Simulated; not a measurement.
An input:

```yaml
crystal:
  lattice:
    - [2.6404443874, 0.0, 0.0]
    - [-1.3202221937, 2.2866919168, 0.0]
    - [0.0, 0.0, 8.6136892893]
  atoms:
    - { symbol: Rh, position: [0.0, 1.0, 0.0] }
    - { symbol: Rh, position: [0.0, 1.0, 0.5] }
    - { symbol: Rh, position: [0.3333333333, 0.6666666667, 0.25] }
    - { symbol: Rh, position: [0.6666666667, 0.3333333333, 0.75] }
hamiltonian:
  xc: pbesol
  pseudopotentials:
    kind: paw
    paw:
      Rh: "pseudopotentials/Rh.paw"
basis:
  ecutwfc: 420
  fft_grid_basis: typed
kpoints:
  mp_grid: { grid: [15, 15, 4], shift: [0, 0, 0] }
magnetization:
  spin_polarized: false
scf:
  occupations: { method: fermi_dirac, width: 0.1 }
  lower_state_search: "off"
output:
  stress: true
```

Output

```
Warning: the record states the generating functional pbe (its physics header spells it `PBE`), which answers neither for hamiltonian.xc's functional nor for the pbesol family's — results may be inconsistent (PPs are generated against a specific XC)
Engine: dft, x86_64-unknown-linux-gnu
Pseudopotentials: kind: paw
Pseudopotential: Rh, paw, valence charge 17, recommended cutoff 420 eV (normal) 
Functional definition: PBEsol
  exchange = pbesol_x
  correlation = pbesol_c
Crystal: 4 atoms, lattice volume = 52.008 Å³
Basis set: ecut = 420 eV, 1031 PW (Γ)
Bands: 41, of which v1, the nominal top of the filled ones, is band 34 counted from 1 (33 counted from 0)
Symmetry: 24 space group operations
Space group: P63/mmc (ITA 194), of the structure as read, at distance tolerance 3.7e-5 Å
k-points: 81 of 900
Non-local potential: Rh, projectors of the file, l = 0: 3, l = 1: 2, l = 2: 2, l = 3: 1
PAW form: soft (Blöchl's): semilocal exchange-correlation on the pseudo side does not see the compensation charge
PAW frozen core: Rh, regenerated for the run's functional, and the local potential with it (the file was generated under x = pbe(κ = 0.804, μ = 0.2195149727645171), c = pbe(β = 0.06672455060314922))
PAW one-centre angular grid: Rh, 590 points (default); XC on 64 Gauss nodes
Initial density: superposition of atomic densities (neutral atoms: chi_scale 0, normalization atom), corrected by the library's trained network
Initial wavefunctions: pseudopotential atomic-orbital guess
Functional: x = pbesol(κ = 0.804, μ = 0.12345679012345678), c = pbesol(β = 0.046)
SCF iter   1: F=—  HF=-25354.918458 eV  |F-HF|=—  |Δ(HF+E_count)|=         —  Δρ=1.16e-2  dr2=4.75e-2  ethr=1.77e-3  ⟨swp⟩=5.7  Hψ=11364  notcnv=0  defer=8
SCF iter   2: F=—  HF=-25354.911250 eV  |F-HF|=—  |Δ(HF+E_count)|=   7.21e-3  Δρ=5.47e-3  dr2=9.80e-3  ethr=6.99e-5  ⟨swp⟩=2.5  Hψ=5421  notcnv=0  defer=11
SCF iter   3: F=—  HF=-25354.908431 eV  |F-HF|=—  |Δ(HF+E_count)|=   2.82e-3  Δρ=9.02e-4  dr2=1.35e-4  ethr=1.44e-5  ⟨swp⟩=2.0  Hψ=4705  notcnv=0  defer=11
SCF iter   4: F=—  HF=-25354.908467 eV  |F-HF|=—  |Δ(HF+E_count)|=   3.62e-5  Δρ=1.40e-4  dr2=5.81e-6  ethr=1.99e-7  ⟨swp⟩=2.2  Hψ=5499  notcnv=0  defer=11
SCF iter   5: F=—  HF=-25354.908470 eV  |F-HF|=—  |Δ(HF+E_count)|=   2.83e-6  Δρ=2.98e-5  dr2=2.30e-7  ethr=8.54e-9  ⟨swp⟩=2.9  Hψ=5889  notcnv=0  defer=11
SCF iter   6: F=-25354.908470 eV  HF=-25354.908470 eV  |F-HF|=5.81e-9  |Δ(HF+E_count)|=   1.76e-8  Δρ=5.25e-6  dr2=1.36e-8  ethr=1.47e-10  ⟨swp⟩=4.0  Hψ=10629  notcnv=0
SCF 1 converged in 6 iterations: F = -25354.908470 eV  dr2 = 1.36e-8
SCF converged after 6 iterations
Free energy (F): -25354.908470 eV
Harris-Foulkes:  -25354.908470 eV  (|F-HF|=5.81e-9)
Internal energy: -25354.739729 eV  (E = F + TS)
E sigma→0 (E₀):  -25354.824099 eV
Entropy (-TS):   -0.168740 eV (-42.185 meV/atom)
Fermi energy:    23.918651 eV
--- Per-component energies (eV) ---
  E_band       = -252.063645
  E_kinetic    = 2301.216495
  E_local      = -5981.027692  (includes V_loc(G=0)·N_el)
  E_nonlocal   = 1425.492122
  E_hartree    = 2102.693506
  E_xc         = -885.753135
  E_vxc        = -1116.280493  (∫ρ·V_xc dr)
  E_paw        = -14095.606710  (= ΣΔE_a)
  E_vpaw       = -1086.854000  (= ΣTr[D̂ρ^β])
  E_aug_tail   = 0.003181  (compensation charges beyond the density's cutoff)
  E_ewald      = -10222.862294
  E_core_change = 1.104799  (= ΣΔE_core)
  E_smearing   = -0.168740  (= −TS)
  E_closure    = 0.000000  (closes the sum)
  Σ components = -25354.908470   (vs F -25354.908470, Δ=0.00e0)
--- Stress (GPa, compression-positive) ---
       13.148067       0.000000       0.000000
        0.000000      13.148067       0.000000
        0.000000       0.000000      13.317455
  P = ⅓ Tr σ = 13.2045 GPa (132.045 kbar)
```

The PBEsol equation of state behind this (4 atoms in its input) took 2.3 s of wall time on 2 threads of Intel Xeon Platinum 8581C (Emerald Rapids). The host was shared, so the time is rough. The program was a development build.
